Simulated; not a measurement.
This is a relaxation of cell and atoms with the program on CdSe in the borrowed InSe type (No. 12); the level of theory is PBEsol. It starts from a supercell of the PBEsol minimum, slightly strained and with each coordinate displaced at random by about 0.1 Å.

```yaml
crystal:
  lattice:
    - [6.3523832871, -1.9386101298, 1.3510550906]
    - [6.3181245054, 1.8271332081, 1.3536435667]
    - [-1.5848251619, 0.0193093359, 7.7932354306]
  atoms:
    - { symbol: Cd, position: [0.1980780764, 0.142007245, 0.6216929266] }
    - { symbol: Cd, position: [0.9016043773, 0.7953180385, -0.1186809097] }
    - { symbol: Se, position: [0.4051505737, 0.3454263036, 0.120449491] }
    - { symbol: Se, position: [0.621372262, 0.6423825424, 0.3699189576] }
    - { symbol: Cd, position: [0.1355162253, 0.2058679056, 1.1447746141] }
    - { symbol: Cd, position: [0.8168825042, 0.8376776413, 0.350479647] }
    - { symbol: Se, position: [0.3451310825, 0.4036737421, 0.6231370356] }
    - { symbol: Se, position: [0.6474962049, 0.6218830562, 0.8880592987] }
kpoints:
  mp_grid: { grid: [6, 6, 2] }
hamiltonian:
  xc: pbesol
scf:
  occupations: { method: fermi_dirac, width: 0.05 }
relax:
  f_tol: 0.01
  cell: {}
  max_steps: 120
```

The trajectory has 18 recorded frames, each with fractional positions and then forces in eV/Å along x, y and z. The last, and any step after a large change of cell, is solved on a basis re-selected at its cell; pressure is positive in compression.

Step 1: energy 0.0 meV/atom from step 1, largest force component 1.302 eV/Å, pressure +3.00 GPa; a = 6.778 Å, b = 6.715 Å, c = 7.953 Å, α = 89.39°, β = 89.55°, γ = 32.41°
```
Cd 0.1981 0.1420 0.6217    -0.272   0.242   0.669
Cd 0.9016 0.7953 0.8813    -0.204   0.657  -0.513
Se 0.4052 0.3454 0.1204     0.683  -0.182   0.161
Se 0.6214 0.6424 0.3699    -1.302   0.267   0.421
Cd 0.1355 0.2059 0.1448    -0.196  -0.535  -1.122
Cd 0.8169 0.8377 0.3505     0.934  -0.469   1.216
Se 0.3451 0.4037 0.6231     0.248   0.128  -0.464
Se 0.6475 0.6219 0.8881     0.109  -0.107  -0.368
```

Step 2: energy -62.5 meV/atom from step 1, largest force component 0.350 eV/Å, pressure -0.37 GPa; a = 6.816 Å, b = 6.769 Å, c = 7.905 Å, α = 89.51°, β = 89.60°, γ = 32.93°
```
Cd 0.1866 0.1518 0.6358    -0.063   0.084  -0.228
Cd 0.8774 0.8126 0.8728    -0.084   0.306   0.168
Se 0.4167 0.3432 0.1226    -0.135  -0.350  -0.208
Se 0.6175 0.6389 0.3776     0.035   0.290   0.009
Cd 0.1473 0.1833 0.1298     0.082  -0.266   0.139
Cd 0.8383 0.8341 0.3691     0.051   0.003  -0.021
Se 0.3337 0.4178 0.6139     0.108   0.110   0.148
Se 0.6536 0.6126 0.8782     0.006  -0.177  -0.007
```

Step 3: energy -86.7 meV/atom from step 1, largest force component 0.179 eV/Å, pressure +0.01 GPa; a = 6.834 Å, b = 6.776 Å, c = 7.776 Å, α = 89.29°, β = 89.16°, γ = 33.72°
```
Cd 0.1868 0.1519 0.6299     0.019  -0.024  -0.043
Cd 0.8462 0.8325 0.8769     0.043  -0.056  -0.124
Se 0.4497 0.3058 0.1188     0.090   0.059   0.147
Se 0.5781 0.6810 0.3765    -0.067   0.113   0.006
Cd 0.1739 0.1611 0.1293    -0.017   0.088  -0.089
Cd 0.8368 0.8423 0.3731     0.003   0.030   0.013
Se 0.2981 0.4621 0.6198     0.040  -0.030   0.021
Se 0.7017 0.5576 0.8755    -0.110  -0.179   0.070
```

Step 4: energy -89.2 meV/atom from step 1, largest force component 0.178 eV/Å, pressure +0.59 GPa; a = 6.893 Å, b = 6.810 Å, c = 7.664 Å, α = 89.77°, β = 89.61°, γ = 33.82°
```
Cd 0.1907 0.1496 0.6272     0.054   0.036   0.053
Cd 0.8378 0.8371 0.8774    -0.001  -0.138  -0.167
Se 0.4570 0.3004 0.1207     0.090   0.177   0.177
Se 0.5604 0.6980 0.3740    -0.114  -0.178   0.015
Cd 0.1778 0.1604 0.1278     0.053   0.133  -0.127
Cd 0.8326 0.8462 0.3763    -0.029   0.031  -0.028
Se 0.2902 0.4726 0.6221     0.011  -0.074   0.044
Se 0.7247 0.5301 0.8743    -0.064   0.013   0.033
```

Step 5: energy -94.3 meV/atom from step 1, largest force component 0.071 eV/Å, pressure -0.27 GPa; a = 7.139 Å, b = 6.778 Å, c = 7.646 Å, α = 91.27°, β = 91.21°, γ = 33.23°
```
Cd 0.2081 0.1347 0.6255    -0.001   0.011  -0.011
Cd 0.8200 0.8543 0.8770    -0.028   0.005   0.021
Se 0.4244 0.3339 0.1269    -0.029   0.015  -0.014
Se 0.5925 0.6652 0.3706     0.047  -0.023   0.005
Cd 0.1968 0.1476 0.1232     0.004   0.003  -0.003
Cd 0.8116 0.8614 0.3792    -0.027  -0.005  -0.003
Se 0.2677 0.4955 0.6273    -0.038   0.031   0.012
Se 0.7501 0.5018 0.8702     0.071  -0.037  -0.007
```

Step 6: energy -99.1 meV/atom from step 1, largest force component 0.119 eV/Å, pressure -0.39 GPa; a = 7.360 Å, b = 6.669 Å, c = 7.635 Å, α = 92.14°, β = 92.14°, γ = 32.65°
```
Cd 0.2318 0.1114 0.6228    -0.073  -0.032  -0.091
Cd 0.7941 0.8809 0.8790     0.034   0.072   0.103
Se 0.3851 0.3742 0.1327     0.007  -0.031  -0.085
Se 0.6320 0.6247 0.3673     0.041   0.046  -0.028
Cd 0.2227 0.1252 0.1175    -0.119  -0.044   0.051
Cd 0.7870 0.8821 0.3830     0.068  -0.027   0.022
Se 0.2342 0.5282 0.6335     0.028   0.040  -0.018
Se 0.7843 0.4675 0.8641     0.013  -0.023   0.045
```

**Question.** Estimate where the relaxation ends.

**Answer.**
Step 7: energy -105.6 meV/atom from step 1, largest force component 0.175 eV/Å, pressure -0.54 GPa; a = 7.453 Å, b = 6.476 Å, c = 7.657 Å, α = 92.41°, β = 92.34°, γ = 32.37°
```
Cd 0.2474 0.0879 0.6212    -0.092  -0.069  -0.101
Cd 0.7744 0.9077 0.8797     0.060   0.091   0.107
Se 0.3507 0.4129 0.1342     0.036  -0.034  -0.080
Se 0.6687 0.5846 0.3661    -0.018   0.070  -0.004
Cd 0.2413 0.1023 0.1172    -0.175  -0.062   0.015
Cd 0.7714 0.9022 0.3829     0.146   0.008   0.036
Se 0.2083 0.5566 0.6347     0.026   0.007  -0.027
Se 0.8090 0.4401 0.8639     0.017  -0.010   0.054
```

Step 8: energy -118.6 meV/atom from step 1, largest force component 0.183 eV/Å, pressure -0.25 GPa; a = 7.356 Å, b = 6.200 Å, c = 7.707 Å, α = 91.61°, β = 91.49°, γ = 32.67°
```
Cd 0.2634 0.0558 0.6192    -0.101  -0.068  -0.086
Cd 0.7554 0.9406 0.8813     0.091   0.071   0.082
Se 0.3158 0.4560 0.1332    -0.006  -0.071  -0.054
Se 0.7048 0.5419 0.3665    -0.015   0.106   0.026
Cd 0.2594 0.0689 0.1179    -0.183  -0.087   0.035
Cd 0.7562 0.9337 0.3820     0.172   0.067  -0.019
Se 0.1906 0.5763 0.6332     0.063  -0.127  -0.040
Se 0.8256 0.4209 0.8665    -0.021   0.108   0.057
```

Step 9: energy -139.4 meV/atom from step 1, largest force component 0.203 eV/Å, pressure +0.07 GPa; a = 7.200 Å, b = 5.895 Å, c = 7.808 Å, α = 90.55°, β = 90.44°, γ = 33.35°
```
Cd 0.2610 0.0366 0.6207    -0.152  -0.071  -0.032
Cd 0.7574 0.9609 0.8788     0.129   0.092   0.067
Se 0.2985 0.4727 0.1289     0.024  -0.055  -0.015
Se 0.7227 0.5238 0.3713    -0.044   0.080  -0.008
Cd 0.2610 0.0404 0.1207    -0.201  -0.121   0.038
Cd 0.7559 0.9599 0.3793     0.203   0.111  -0.047
Se 0.2007 0.5703 0.6278    -0.048  -0.165   0.004
Se 0.8139 0.4297 0.8723     0.089   0.129  -0.008
```

Step 10: energy -156.1 meV/atom from step 1, largest force component 0.344 eV/Å, pressure -0.46 GPa; a = 6.946 Å, b = 5.678 Å, c = 7.965 Å, α = 89.46°, β = 89.53°, γ = 35.18°
```
Cd 0.2612 0.0113 0.6233    -0.080  -0.070  -0.021
Cd 0.7526 0.9891 0.8792     0.158  -0.028  -0.124
Se 0.2951 0.4811 0.1266    -0.334   0.065  -0.089
Se 0.7230 0.5173 0.3726     0.344  -0.018   0.132
Cd 0.2690 0.0052 0.1262     0.004   0.161  -0.175
Cd 0.7498 0.9929 0.3725    -0.030  -0.159   0.242
Se 0.2203 0.5438 0.6290    -0.049   0.057  -0.145
Se 0.8002 0.4536 0.8706    -0.013  -0.008   0.181
```

Step 11 (rejected): energy -143.9 meV/atom from step 1, largest force component 0.629 eV/Å, pressure +1.25 GPa; a = 6.736 Å, b = 5.516 Å, c = 8.012 Å, α = 89.24°, β = 89.38°, γ = 36.43°
```
Cd 0.2665 0.9845 0.6267     0.038  -0.003  -0.104
Cd 0.7591 0.0072 0.8676    -0.142   0.139   0.366
Se 0.2694 0.4783 0.1248     0.352  -0.167   0.054
Se 0.7440 0.5257 0.3755    -0.391   0.120  -0.058
Cd 0.2462 0.0063 0.1186    -0.134  -0.388   0.438
Cd 0.7709 0.9919 0.3851     0.210   0.414  -0.629
Se 0.2211 0.5299 0.6207     0.174  -0.458   0.407
Se 0.7940 0.4703 0.8809    -0.107   0.343  -0.475
```

Step 12: energy -164.5 meV/atom from step 1, largest force component 0.051 eV/Å, pressure -0.11 GPa; a = 6.890 Å, b = 5.644 Å, c = 7.974 Å, α = 89.75°, β = 89.78°, γ = 35.31°
```
Cd 0.2596 0.0020 0.6242    -0.020  -0.016  -0.002
Cd 0.7571 0.9972 0.8761     0.036  -0.004  -0.020
Se 0.2859 0.4755 0.1261    -0.051  -0.010  -0.018
Se 0.7333 0.5218 0.3737     0.049   0.020   0.027
Cd 0.2605 0.0015 0.1246    -0.014   0.024  -0.018
Cd 0.7578 0.9966 0.3752     0.012  -0.018   0.026
Se 0.2312 0.5290 0.6258    -0.027   0.021   0.000
Se 0.7859 0.4706 0.8741     0.015  -0.017   0.005
```

Step 13: energy -164.9 meV/atom from step 1, largest force component 0.003 eV/Å, pressure -0.02 GPa; a = 6.885 Å, b = 5.636 Å, c = 7.982 Å, α = 90.00°, β = 90.00°, γ = 35.34°
```
Cd 0.2602 0.9984 0.6247    -0.002  -0.002   0.000
Cd 0.7576 0.0002 0.8753     0.003   0.001  -0.001
Se 0.2888 0.4695 0.1260    -0.003  -0.002  -0.001
Se 0.7292 0.5289 0.3740     0.003   0.003   0.002
Cd 0.2576 0.0009 0.1247    -0.003   0.000   0.000
Cd 0.7602 0.9977 0.3753     0.003   0.000   0.001
Se 0.2289 0.5296 0.6260     0.000   0.000  -0.001
Se 0.7887 0.4692 0.8740     0.000  -0.001   0.001
```

Step 14 (rejected): energy -164.8 meV/atom from step 1, largest force component 0.033 eV/Å, pressure -0.14 GPa; a = 6.888 Å, b = 5.651 Å, c = 7.975 Å, α = 90.07°, β = 90.07°, γ = 35.34°
```
Cd 0.2606 0.9984 0.6248    -0.018   0.002  -0.006
Cd 0.7575 0.0000 0.8752     0.016   0.001   0.010
Se 0.2901 0.4673 0.1261     0.031   0.002   0.002
Se 0.7275 0.5315 0.3738    -0.031  -0.004  -0.002
Cd 0.2569 0.0020 0.1246    -0.020  -0.007  -0.001
Cd 0.7608 0.9967 0.3754     0.020   0.007  -0.002
Se 0.2284 0.5294 0.6262     0.033   0.010   0.004
Se 0.7895 0.4690 0.8738    -0.031  -0.011  -0.005
```

Step 15: energy -164.9 meV/atom from step 1, largest force component 0.001 eV/Å, pressure +0.01 GPa; a = 6.885 Å, b = 5.637 Å, c = 7.977 Å, α = 90.01°, β = 90.01°, γ = 35.35°
```
Cd 0.2603 0.9981 0.6248     0.000   0.001   0.001
Cd 0.7575 0.0005 0.8752     0.000   0.000  -0.001
Se 0.2892 0.4687 0.1259     0.001   0.000   0.000
Se 0.7287 0.5298 0.3741    -0.001   0.000   0.000
Cd 0.2574 0.0007 0.1248    -0.001   0.000   0.000
Cd 0.7604 0.9979 0.3752     0.001   0.000   0.000
Se 0.2288 0.5296 0.6259     0.000   0.001   0.000
Se 0.7889 0.4690 0.8741     0.000  -0.001   0.000
```

Step 16: energy -165.8 meV/atom from step 1, largest force component 0.002 eV/Å, pressure +0.12 GPa; a = 6.885 Å, b = 5.637 Å, c = 7.977 Å, α = 90.01°, β = 90.01°, γ = 35.35°
```
Cd 0.2603 0.9981 0.6248     0.000   0.001   0.001
Cd 0.7575 0.0005 0.8752     0.000   0.000  -0.001
Se 0.2892 0.4687 0.1259     0.001   0.000   0.000
Se 0.7287 0.5298 0.3741    -0.001   0.000   0.000
Cd 0.2574 0.0007 0.1248    -0.001   0.000   0.000
Cd 0.7604 0.9979 0.3752     0.001   0.000   0.000
Se 0.2288 0.5296 0.6259     0.000   0.001   0.000
Se 0.7889 0.4690 0.8741     0.000  -0.002   0.000
```

Step 17: energy -165.9 meV/atom from step 1, largest force component 0.002 eV/Å, pressure 0.00 GPa; a = 6.913 Å, b = 5.640 Å, c = 7.959 Å, α = 90.00°, β = 90.00°, γ = 35.36°
```
Cd 0.2608 0.9974 0.6251     0.000   0.002  -0.001
Cd 0.7570 0.0012 0.8749     0.000  -0.002   0.001
Se 0.2911 0.4670 0.1259     0.000  -0.001  -0.001
Se 0.7266 0.5316 0.3741     0.000   0.000   0.001
Cd 0.2570 0.0012 0.1251     0.001  -0.002  -0.001
Cd 0.7608 0.9974 0.3749    -0.001   0.002   0.001
Se 0.2267 0.5315 0.6259     0.000   0.001  -0.001
Se 0.7912 0.4669 0.8741     0.000   0.000   0.001
```

Step 18: energy -165.9 meV/atom from step 1, largest force component 0.002 eV/Å, pressure 0.00 GPa; a = 6.913 Å, b = 5.640 Å, c = 7.959 Å, α = 90.00°, β = 90.00°, γ = 35.36°
```
Cd 0.2608 0.9974 0.6251     0.000   0.002  -0.001
Cd 0.7570 0.0012 0.8749     0.000  -0.002   0.001
Se 0.2911 0.4670 0.1259     0.000  -0.001  -0.001
Se 0.7266 0.5316 0.3741     0.000   0.001   0.001
Cd 0.2570 0.0012 0.1251     0.001  -0.002  -0.001
Cd 0.7608 0.9974 0.3749    -0.001   0.002   0.001
Se 0.2267 0.5315 0.6259     0.000   0.001  -0.001
Se 0.7912 0.4669 0.8741     0.000  -0.001   0.001
```

The walk took 16 steps and changed the volume by -7.4 %. The last SCF, on a fresh basis, lies 166 meV an atom below the first. Final cell: space group Pnma (No. 62), orthorhombic; conventional cell a = 7.959 Å, b = 5.640 Å, c = 4.001 Å, 22.45 Å³ an atom. Cd is surrounded by 6 Se at 2.73–2.93 Å; Se is surrounded by 6 Cd at 2.73–2.93 Å.

Command: `dft run input.yaml --threads 2 --pin off --max-ram 2211MiB --backend cpu --events-out ev --progress --plain --runs-dir out`. It took 15 min on 2 threads of Intel(R) Xeon(R) Processor @ 2.50GHz (Skylake/Cascade Lake), on a shared host; peak host memory 0.86 GiB.

The cell comes from a prototype generator: it can be a known phase or a hypothetical one. Spin polarisation is off.
